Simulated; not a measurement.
# LuSb (CsCl type): other levels of theory at one geometry

The task here is to estimate one member of a computed series from the others.

Program: an electronic-structure code. Level of theory: DFT at several levels, plane waves, PAW. These are calculated values, not measurements.

1 further run of the same task is left out (it didn't finish). Runs told in other sessions of the task aren't counted.

## The system as given

It takes space group Pm-3m (No. 221, cubic). Conventional cell: a = 3.740 Å, b = 3.740 Å, c = 3.740 Å, α = 90.00°, β = 90.00°, γ = 90.00°. Lu (site symmetry m-3m) is surrounded by 8 Sb at 3.24 Å. Sb (site symmetry m-3m) has 8 Lu at 3.24 Å in its first shell of neighbours.

As a file:

```xyz
2
Lattice="3.7405 0.0000 0.0000 0.0000 3.7405 0.0000 0.0000 0.0000 3.7405" Properties=species:S:1:pos:R:3 pbc="T T T"
Lu    0.0000    0.0000    0.0000
Sb    1.8702    1.8702    1.8702
```

This cell comes from an earlier session at PBE: 26.167 Å³/atom at -0.09 GPa, on a 10×10×10 mesh, metallic.

Levels to run: PBE+SOC; r²SCAN; PBEsol; LDA. Hardware: 2 threads of Arm Neoverse V1, shared host.

The first run:

Contents of input.yaml:

```yaml
crystal:
  lattice:
    - [3.7404994542, 0.0, 0.0]
    - [0.0, 3.7404994542, 0.0]
    - [0.0, 0.0, 3.7404994542]
  atoms:
    - { symbol: Lu, position: [0.0, 0.0, 0.0] }
    - { symbol: Sb, position: [0.5, 0.5, 0.5] }
basis:
  ecutwfc: 420
  ecutrho_ratio: 4
kpoints:
  mp_grid: { grid: [10, 10, 10] }
hamiltonian:
  xc: pbe
scf:
  occupations: { method: gaussian, width: 0.05 }
output:
  forces: true
  stress: true
  eigenvalues: true
  populations: true
  hubbard: { sites: [{ species: Lu, l: f }] }
  dos: { projected: true, de: 0.02 }
  write_density: true
  write_potential: true
  elf: true
  volumetric_format: npy
magnetization:
  noncollinear: true
  spin_orbit: true
```

Run with:

```
dft run input.yaml --threads 2 --pin off --max-ram 2662MiB --backend cpu --events-out ev --progress --plain --runs-dir out
```

Among the steps run: PBE+SOC; r²SCAN; PBEsol; LDA.

One of the session's tables, all rows but one given; the rest of the session is left out.

```
  level  pressure (GPa)
    PBE            -0.1
    LDA            -5.5
 PBEsol               ?
PBE+SOC            -0.4
 r²SCAN            -0.9
```

Q: Estimate the row for PBEsol from the others.

**Answer.** pressure (GPa): -3.3. In the column «pressure (GPa)» it lies between LDA (-5.5) and r²SCAN (-0.9).

The pressure runs from -5.5 GPa (LDA) to -0.1 GPa (PBE); a negative pressure means that level wants a smaller cell, a positive one a larger cell. Total energies of different levels have different zeros and can't be compared.

Wall-clock times with 2 atoms in the input: LDA single point, 3.8 s; PBEsol single point, 3.9 s; r2SCAN single point, 7.6 s; PBE single point, 15 s; PBE single point with spin-orbit coupling, 27 s. They ran on 2 threads of Arm Neoverse V1. Each time covers all that its run computed. The machines were shared with other jobs. The program was a development build.
